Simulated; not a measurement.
The calculation used an electronic-structure code, DFT PBE, scalar-relativistic, plane waves, PAW. All cells share a 420 eV cutoff and Γ-centred k meshes spaced at most about 0.3 Å⁻¹ (about 0.25 or finer for metals, 2π included). No spin polarisation.

Temperature and zero-point effects are left out.

Question: Which of these relaxed structures of AsPb4 is the lowest in energy?
A.

```cif
data_structure
_symmetry_space_group_name_H-M 'Im-3m'
_symmetry_Int_Tables_number 229
_cell_length_a 7.0149
_cell_length_b 7.0149
_cell_length_c 7.0149
_cell_angle_alpha 90.000
_cell_angle_beta 90.000
_cell_angle_gamma 90.000
_cell_volume 345.19
loop_
_atom_site_label
_atom_site_type_symbol
_atom_site_symmetry_multiplicity
_atom_site_Wyckoff_symbol
_atom_site_fract_x
_atom_site_fract_y
_atom_site_fract_z
_atom_site_occupancy
As1 As 2 a 0.00000 0.00000 0.00000 1
Pb1 Pb 8 c 0.25000 0.25000 0.25000 1
```

B.

```cif
data_structure
_symmetry_space_group_name_H-M 'I4/mmm'
_symmetry_Int_Tables_number 139
_cell_length_a 7.3611
_cell_length_b 7.3611
_cell_length_c 6.2856
_cell_angle_alpha 90.000
_cell_angle_beta 90.000
_cell_angle_gamma 90.000
_cell_volume 340.59
loop_
_atom_site_label
_atom_site_type_symbol
_atom_site_symmetry_multiplicity
_atom_site_Wyckoff_symbol
_atom_site_fract_x
_atom_site_fract_y
_atom_site_fract_z
_atom_site_occupancy
As1 As 2 a 0.00000 0.00000 0.00000 1
Pb1 Pb 8 h 0.21699 0.21699 0.50000 1
```

Answer: A. The other, B, lies 49 meV/atom higher. Forms: A Im-3m; B I4/mmm. Counting Pb atoms around As (those within 1.25 times the shortest such distance or 1.15 times the sum of covalent radii): A has As 8; B has As 4. Both come from invented guesses. Even the lowest of the cells shown lies +0.20 eV/atom against the elements.

These runs have no spin–orbit coupling, which can matter for Pb. Cells relaxed within their symmetry can be saddle points. Some candidate types were left out of the draw beforehand, so a known form may be missing.
